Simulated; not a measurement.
# V started on a Ti site in rutile TiO2, 72 atoms, charge −1

The calculation used DFT, PBEsol, PAW, plane waves.

Command:

```sh
dft run in.yaml --threads 8 --pin off --max-ram 118750MiB --runs-dir r --events-out ev --progress --plain --backend cuda --devices 0, --max-vram 170GiB
```

The input less its lattice and atoms (starting moments on atoms near the defect: 4 μB in all):

```yaml
crystal:
  symmetry: { detect: false }
kpoints:
  mp_grid: { grid: [1, 1, 1], shift: [0.25, 0.25, 0.25] }
hamiltonian:
  xc: pbesol
total_charge: -1
magnetization:
  spin_polarized: true
scf:
  occupations: { method: fermi_dirac, width: 0.01 }
relax:
  f_tol: 0.03
  max_steps: 80
  escape_saddle: false
  adjacent_minimum: "off"
output:
  forces: true
  eigenvalues: true
  populations: true
  charged_corrections: { epsilon: 100 }
```

Start:

```
Ti V O
1.0
     9.18283    0.00000    0.00000
     0.00000    9.18283    0.00000
     0.00000    0.00000    8.81661
Ti V O
23 1 48
Direct
  0.99882 0.00319 0.00159
  0.00240 0.99994 0.33364
  0.00314 0.99740 0.66255
  0.99897 0.49693 0.00126
  0.99662 0.49956 0.33358
  0.00063 0.49880 0.66532
  0.49689 0.00015 0.00015
  0.50025 0.99712 0.33254
  0.50213 0.00014 0.66712
  0.49967 0.49909 0.00049
  0.50048 0.49861 0.66656
  0.24700 0.25090 0.17184
  0.24841 0.25144 0.50295
  0.24758 0.24982 0.83276
  0.24872 0.75309 0.16703
  0.24710 0.74987 0.49613
  0.25118 0.74937 0.82993
  0.75204 0.24824 0.16621
  0.75191 0.25087 0.49350
  0.74813 0.25474 0.82809
  0.74893 0.74879 0.16635
  0.75027 0.75232 0.49901
  0.75094 0.74731 0.83274
  0.49491 0.50235 0.33496
  0.15715 0.15171 0.99867
  0.14989 0.15615 0.33101
  0.14715 0.15246 0.66844
  0.15132 0.64970 0.00021
  0.15106 0.65355 0.32899
  0.15348 0.65093 0.66488
  0.64909 0.15364 0.99765
  0.65330 0.14863 0.33242
  0.64956 0.14967 0.66978
  0.65368 0.64821 0.00176
  0.64997 0.65244 0.33514
  0.65159 0.64985 0.66844
  0.34754 0.34658 0.99886
  0.34630 0.34832 0.33265
  0.35130 0.34575 0.66793
  0.34710 0.84910 0.00031
  0.34654 0.84807 0.33237
  0.34492 0.84588 0.66636
  0.84929 0.34885 0.99833
  0.85074 0.34669 0.33474
  0.84605 0.34736 0.66545
  0.84835 0.85063 0.00172
  0.85050 0.84781 0.33945
  0.84388 0.85089 0.66648
  0.09622 0.39998 0.16562
  0.09987 0.40109 0.50063
  0.09854 0.40019 0.83580
  0.09758 0.90182 0.16380
  0.09896 0.90168 0.49928
  0.09854 0.90027 0.83130
  0.60031 0.40294 0.16756
  0.59912 0.40365 0.50226
  0.59965 0.39922 0.83356
  0.59840 0.90318 0.16708
  0.59884 0.90212 0.49937
  0.60157 0.90124 0.83200
  0.40006 0.09748 0.16574
  0.39907 0.09765 0.50010
  0.40501 0.09720 0.83640
  0.40001 0.59910 0.16119
  0.40591 0.59570 0.49795
  0.40277 0.60109 0.83127
  0.90171 0.09424 0.16602
  0.89995 0.09984 0.49757
  0.89865 0.09689 0.83281
  0.90257 0.59580 0.16937
  0.90129 0.59394 0.49840
  0.89977 0.59443 0.83655
```

Steps:

| step | energy less the first (eV) | largest force component (eV/Å) |
| --- | --- | --- |
| start | 0.000 | 1.313 |
| 1 | -0.464 | 0.527 |
| 2 | -0.600 | 0.170 |
| 3 | -0.609 | 0.146 |
| 4 | -0.619 | 0.111 |
| 5 | -0.623 | 0.082 |
| 6 | -0.625 | 0.032 |
| 7 | -0.625 | 0.035 |
| 8 | -0.625 | 0.033 |
| 9 | -0.626 | 0.011 |

End:

```xyz
72
Lattice="9.1828 0.0000 0.0000 0.0000 9.1828 0.0000 0.0000 0.0000 8.8166" Properties=species:S:1:pos:R:3 pbc="T T T"
Ti    0.0063    9.1767    8.8164
Ti    9.1785    9.1804    2.9359
Ti    9.1741    9.1747    5.8730
Ti    0.0265    4.5920    0.0015
Ti    9.1818    4.5805    2.9373
Ti    9.1447    4.5921    5.8728
Ti    4.5980    9.1631    8.8138
Ti    4.5917    9.1737    2.9393
Ti    4.5721    0.0186    5.8826
Ti    4.5733    4.5962    0.0288
Ti    4.6073    4.5727    5.8413
Ti    2.3211    2.2856    1.4944
Ti    2.2897    2.3110    4.4251
Ti    2.2773    2.2988    7.3640
Ti    2.3167    6.8750    1.4663
Ti    2.2960    6.8646    4.3998
Ti    2.3129    6.8655    7.3301
Ti    6.8800    2.3083    1.4661
Ti    6.8607    2.2964    4.4017
Ti    6.8745    2.3057    7.3534
Ti    6.8893    6.8621    1.4495
Ti    6.8574    6.8886    4.3795
Ti    6.8877    6.8857    7.3268
V     4.5871    4.5883    2.9356
O     1.3991    1.4018    8.8125
O     1.4062    1.4014    2.9373
O     1.4047    1.3980    5.8753
O     1.3852    5.9880    8.8065
O     1.3889    5.9878    2.9344
O     1.3954    5.9837    5.8746
O     5.9870    1.3903    8.8160
O     5.9917    1.3823    2.9344
O     5.9911    1.3827    5.8836
O     5.9912    5.9790    0.0013
O     5.9783    5.9667    2.9392
O     5.9802    5.9892    5.8710
O     3.1988    3.1874    0.0021
O     3.1996    3.2110    2.9340
O     3.1868    3.1980    5.8717
O     3.1870    7.7955    8.8058
O     3.1874    7.7934    2.9378
O     3.1917    7.7870    5.8732
O     7.7829    3.1941    8.8149
O     7.7907    3.1881    2.9385
O     7.7927    3.1899    5.8820
O     7.7742    7.7782    8.8148
O     7.7723    7.7755    2.9358
O     7.7797    7.7749    5.8776
O     0.8976    3.6928    1.4656
O     0.8971    3.6929    4.4051
O     0.9003    3.6933    7.3452
O     0.8911    8.2850    1.4652
O     0.8949    8.2803    4.4062
O     0.8957    8.2816    7.3451
O     5.4941    3.6841    1.4882
O     5.5087    3.6608    4.4200
O     5.4876    3.6873    7.3416
O     5.4821    8.2750    1.4669
O     5.4829    8.2797    4.4060
O     5.4817    8.2761    7.3450
O     3.6968    0.8974    1.4679
O     3.6970    0.9022    4.4045
O     3.6970    0.9019    7.3447
O     3.6697    5.5154    1.4525
O     3.6851    5.4934    4.3870
O     3.6909    5.4902    7.3495
O     8.2842    0.8969    1.4668
O     8.2874    0.8915    4.4086
O     8.2832    0.8959    7.3447
O     8.2812    5.4834    1.4692
O     8.2812    5.4843    4.4055
O     8.2774    5.4844    7.3444
```

The calculation finished and met its thresholds.

Time: 21 s of wall time on one NVIDIA GB200 with 8 processor threads, on a host shared with other runs; peak host memory 2 GiB.

Problem. How much energy did the relaxation gain, and which atom moved most?

Solution. 0.63 eV in 9 steps, from a start with small random displacements; atom 47 (O) moved 0.07 Å, the median atom 0.03 Å (drift of the whole cell removed).

The moment started at 4 μB and ended at 2.0 μB; no other spin state is shown. The one k point has no symmetry partners, which can distort the end along one axis.
